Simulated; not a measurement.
## ZrTi2C3: balancing the decomposition

Method: DFT PBE, scalar-relativistic, plane waves, PAW. All cells share a 420 eV cutoff and Γ-centred k meshes spaced at most about 0.3 Å⁻¹ (about 0.25 or finer for metals, 2π included). No spin polarisation.

Energies over the elements count from the elements' standard structures at the same level, with no fitted energy shifts.

These are static total energies at zero pressure. The reference form of C is held partly by dispersion forces, which this level lacks.

A trial structure of ZrTi2C3 (reached from: Zr and Ti ordered on rock salt sites; relaxed: space group I4/mmm (No. 139), a = 3.176 Å, c = 13.373 Å) has a formation energy of -0.762 eV/atom. At its composition the lowest mixture among the elements and 10 reference phases computed alike (others may be missing) consists of these:

| phase | source | ΔE_f (eV/atom) |
| --- | --- | --- |
| TiC (Fm-3m) | textbook type | -0.831 |
| ZrC (Fm-3m) | textbook type | -0.858 |

Q: Write the balanced decomposition and find its energy per atom, per formula unit and per mole of formula units.

A: Balancing Zr, Ti and C gives ZrTi2C3 → 2 TiC + ZrC. The left side holds 6 atoms, and the products take 4/6 (TiC) and 2/6 (ZrC) of them. The mixture therefore lies at 4/6 × (-0.831) + 2/6 × (-0.858) = -0.840 eV/atom. The reaction energy is -0.840 − (-0.762) = -0.078 eV/atom. Times 6 atoms that is -0.468 eV per ZrTi2C3, and times 96.485 it is -45 kJ per mole of ZrTi2C3. Decomposition is downhill, so the trial structure is unstable against this mixture.
